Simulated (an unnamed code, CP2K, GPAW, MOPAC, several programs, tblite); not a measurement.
## What each method gives for InGa3N4 (ordering on zincblende)

InGa3N4, ordered on the zincblende lattice (Amm2) with 8 atoms a cell, relaxed with r2SCAN in the unnamed code, was computed with several methods. The symmetry is Amm2 (No. 38, orthorhombic); a = 3.263 Å, b = 6.548 Å, c = 9.279 Å in the conventional setting, 12.39 Å³ an atom. Around Ga lie 4 N at 1.96–2.01 Å; around Ga lie 4 N at 1.92–2.02 Å; around In lie 4 N at 2.09–2.12 Å; around N lie 4 Ga at 2.01–2.02 Å; around N lie 3 Ga at 1.96 Å and 1 In at 2.12 Å; around N lie 2 Ga at 1.92 Å and 2 In at 2.09 Å. These are computed values for a spin-unpolarised cell that may be hypothetical; none is a measurement.

```yaml
crystal:
  lattice:
    - [3.26334, 0.00000, 0.00000]
    - [0.00000, 3.27403, 4.63939]
    - [0.00000, -3.27403, 4.63939]
  atoms:
    - { symbol: Ga, position: [0.00000, 0.99890, 0.99890] }
    - { symbol: Ga, position: [0.50000, 0.99835, 0.50213] }
    - { symbol: Ga, position: [0.50000, 0.50213, 0.99835] }
    - { symbol: In, position: [0.00000, 0.49924, 0.49924] }
    - { symbol: N, position: [0.50000, 0.12531, 0.12531] }
    - { symbol: N, position: [0.00000, 0.10356, 0.63214] }
    - { symbol: N, position: [0.00000, 0.63214, 0.10356] }
    - { symbol: N, position: [0.50000, 0.64037, 0.64037] }
```

Gaps and times are for a single point on this cell; volume and bulk modulus come from each method's own relaxation or energy curve at fixed shape, which is too stiff where a cell has free coordinates or axes. Times are rough, from shared hosts (Arm Neoverse V2), and each method has its own mesh and cell size. A double dagger marks a value from a curve with shape and coordinates held. PM6 (MOPAC), PM7 (MOPAC), GFN2-xTB (tblite) treat a cluster of cells at its zone centre, which samples few k points: where these miss a band edge, the gap comes out too large for that reason alone. Gaps from k meshes are read at a limited set of points (mesh, symmetry points, PBE's band edges), so each method's own least gap may be somewhat smaller. xTB and the PM methods were fitted mostly to molecules, and can miss a solid's gap by electronvolts. Minimal bases can be far off for gaps. GLLB-SC's gap includes the derivative discontinuity. d marks a direct gap, i an indirect one (no mark: not told apart), a dash a value that wasn't computed or didn't pass its checks.

```
                          method              kind  gap (eV)  own volume (Å³/atom)  bulk modulus (GPa)  atoms computed  processor time
light PBE (260 eV, its own mesh)  light plane-wave    0.76 d                     –                   –               8           3.2 s
                     PM6 (MOPAC)    semi-empirical      5.02                     –                   –              96               –
                     PM7 (MOPAC)    semi-empirical      4.16                12.69‡                295‡              96               –
               GFN2-xTB (tblite)     tight binding      1.33                11.67‡                126‡              96               –
                  PBE/SZV (CP2K)       small basis    0.98 d                     –                   –               8               –
                             PBE         semilocal    0.82 d                 12.80                157‡               8            29 s
                  GLLB-SC (GPAW)   model potential      1.33                     –                   –               8               –
                          r2SCAN         semilocal    1.17 d                 12.39                179‡               8            64 s
                 PBE/DZVP (CP2K)       small basis    0.82 d                     –                   –               8               –
```

Against r2SCAN (1.17 eV) the nearest gap at the points sampled is that of GLLB-SC (GPAW) (+0.17 eV) and the farthest that of PM6 (MOPAC) (+3.85 eV). r2SCAN is only a yardstick of convenience: semilocal gaps usually lie below measured ones, which GLLB-SC and hybrids aim to mend.

Volumes against r2SCAN's: PBE +3.3 %.

Runs without a result: GFN1-xTB (tblite) (single point).

Spin-orbit coupling is left out.
